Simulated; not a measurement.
Computed with DFT PBE, scalar-relativistic, plane waves, PAW. Settings of the last relaxation (12-atom cell): 420 eV, 8×12×6 k points, Gaussian smearing of 0.10 eV, no spin polarisation.

Energies over the elements count from the elements' standard structures at the same level (N₂ as a molecule), with no fitted energy shifts.

Q: Give a relaxed trial structure of a monoclinic metal made of Al, N and Ti, with a formation energy near −1.20 eV/atom and about 11 Å³ per atom, in a cell of 12 atoms. Its symmetry should be Pm (No. 6).

A: TiAl2N3, space group Pm (No. 6). Ti on its first site is surrounded by 4 N at 1.97–2.00 Å; around Ti on its second site lie 4 N at 1.97–2.01 Å; Al on its first site is surrounded by 4 N at 1.93 Å; around N on its first site lie 2 Al at 1.90 Å and 2 Ti at 1.97–1.99 Å; 8 more sites not described.

Space group Pm (No. 6). a = 5.485 Å, b = 3.166 Å, c = 7.775 Å, α = 90.00°, β = 90.17°, γ = 90.00°
```csv
atom,site,symmetry,x,y,z
Ti,1b,m,0.2491,0.5000,0.1664
Ti,1b,m,0.5852,0.5000,0.8343
Al,1a,m,0.7497,0.0000,0.1676
Al,1b,m,0.9167,0.5000,0.5003
Al,1a,m,0.4141,0.0000,0.5041
Al,1a,m,0.0882,0.0000,0.8292
N,1b,m,0.2434,0.5000,0.9104
N,1b,m,0.5841,0.5000,0.5759
N,1a,m,0.4209,0.0000,0.2548
N,1a,m,0.7606,0.0000,0.9201
N,1b,m,0.9078,0.5000,0.2551
N,1a,m,0.0802,0.0000,0.5818
```

| Property | Result |
| --- | --- |
| Volume per atom | 11.25 Å³ |
| Density | 3.54 g/cm³ |
| Formation energy | −1.20 eV/atom |
| Gap on the 8×12×6 mesh of the 12-atom cell | 0 eV (a metal) |

The structure comes from a generated guess, relaxed at this level; another structure or a mixture of phases may lie lower. The answer needn't be unique; the calculation gave this one.

This cell was reached by moving the atoms of another relaxed cell at random and relaxing again, last within the group found; it had no such test of its own. Another cell of TiAl2N3 relaxed alike, in P3m1, lies 66 meV/atom lower, so this cell isn't the stable form at this level.

Wall times, where recorded: PBE single point (3 runs, 12 atoms), 5.6 to 39 s each; PBE cell relaxation (3 runs, 6 to 12 atoms), 46 s to 4.7 min each. They ran on one thread of Intel Xeon 6975P-C (Granite Rapids) or Intel Xeon Platinum 8259CL (Skylake/Cascade Lake). Launch command: `dft run input.yaml --threads 1 --pin off --max-ram 2560MiB --backend cpu --events-out ev --progress --plain --runs-dir out`. This isn't a like-for-like benchmark. The hosts were shared with other jobs. The program was a development build.
